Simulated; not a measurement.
# Polymorphs of Zn3BiO

Level of theory: DFT PBE, scalar-relativistic, plane waves, PAW. Settings: cutoff 420 eV, Γ-centred meshes spaced at most about 0.3 Å⁻¹, and about 0.25 Å⁻¹ or finer for metals (2π included), Gaussian smearing. No spin polarisation.

Formation energies are uncorrected and refer to the elements' standard structures at the same level (O₂ as a molecule).

Temperature and zero-point effects are left out. Larger cells and other orderings weren't all tried, so the list isn't exhaustive. Spin–orbit coupling, which can matter for Bi, is left out.

Invented guesses were relaxed alike, and ends that match in structure were merged. ΔE counts from the first row. Coordination counts Bi or Zn atoms around O (for each partner element, those within 1.25 times its shortest distance or 1.15 times the sum of covalent radii, where it is the nearest in units of that sum or under 1.3; a plus sign parts groups by distance over the sum of covalent radii; the shortest distance is added where it exceeds 1.18 times the sum of covalent radii). The ends were matched against large subsets of the Crystallography Open Database and the Materials Project, so a missing match doesn't prove that a structure is unreported.

```
#         reached from             type and space group  atoms  Å³/atom     coordination  ΔE (meV/atom)  gap on mesh (eV)  in databases
1  Mn3AgN type (Pm-3m)  antiperovskite, Pm-3m (No. 221)      5     17.3              O 6              0              0.00      no match
2          random cell                  P-62m (No. 189)      5     21.3              O 5             73              0.00      no match
3          random cell                    Cmmm (No. 65)      5     23.9            O 2+2            277              0.00      no match
4          random cell                 P4/mmm (No. 123)      5     27.3              O 2            418              0.00      no match
5    KAgF3 type (Cmmm)                    Cmmm (No. 65)      5     26.7              O 2            529              0.00      no match
6    KWO3 type (Pm-3m)  antiperovskite, Pm-3m (No. 221)      5     31.4  O 12 from 3.8 Å           1020              0.00      no match
```

The lowest: Space group Pm-3m (No. 221), cubic, a = 4.424 Å. Zn is surrounded by 2 O at 2.21 Å, 4 Bi at 3.13 Å and 8 Zn at 3.13 Å; Bi is surrounded by 12 Zn at 3.13 Å; around O lie 6 Zn at 2.21 Å. Its energy over the elements is −0.13 eV/atom. It lies below the elements, which doesn't yet make it stable against other compounds or structures. An observed structure of this formula, if there is one, may be missing.

```
Zn Bi O
1.0
     4.42403    0.00000    0.00000
     0.00000    4.42403    0.00000
     0.00000    0.00000    4.42403
Zn Bi O
3 1 1
Direct
  0.00000 0.50000 0.50000
  0.50000 0.00000 0.50000
  0.50000 0.50000 0.00000
  0.00000 0.00000 0.00000
  0.50000 0.50000 0.50000
```

The second: Space group P-62m (No. 189), hexagonal, a = 4.976 Å, c = 4.962 Å. Around Zn lie 1 O at 2.05 Å and 4 Zn at 2.60 Å; Bi is surrounded by 2 O at 2.48 Å and 6 Zn at 3.22 Å; around O lie 3 Zn at 2.05 Å and 2 Bi at 2.48 Å. Counting Bi or Zn atoms around O, the first has O 6 and the second has O 5. Cells relaxed within their symmetry can be saddle points.

```
Zn Bi O
1.0
     4.97581    0.00000    0.00000
    -2.48791    4.30918    0.00000
     0.00000    0.00000    4.96159
Zn Bi O
3 1 1
Direct
  0.41175 0.00000 0.00000
  0.00000 0.41175 0.00000
  0.58825 0.58825 0.00000
  0.00000 0.00000 0.50000
  0.00000 0.00000 0.00000
```

Some candidate types were left out of the draw beforehand, so a known form may be missing.
